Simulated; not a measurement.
System: CrTe₂, 3 atoms in the cell.

```
Cr Te
1.0
     3.79000    0.00000    0.00000
    -1.89500    3.28224    0.00000
     0.00000    0.00000    6.10000
Cr Te
1 2
Direct
  0.00000 0.00000 0.00000
  0.33333 0.66667 0.25000
  0.66667 0.33333 0.75000
```

PBE with spin–orbit coupling, self-consistent for the magnetisation along z and along [1, 0, 0]; k-mesh 6×6×4 Γ-centred; Fermi–Dirac smearing of 0.1 eV; starting moments Cr1 3 μB.

Task: Which of the two axes is easier, and how large is the anisotropy E(second axis) − E(z)?

Result: The second axis, in all runs.

```json
{"run": "all-electron LAPW", "anisotropy (meV/cell)": "-2.86", "spin moment (μB)": "2.46"}
```

The value is sensitive to the mesh, the smearing and the treatment of the coupling outside the atomic spheres.

The k-mesh is modest, so these values aren't fully converged in k. One magnetic order was tried; another may lie lower.
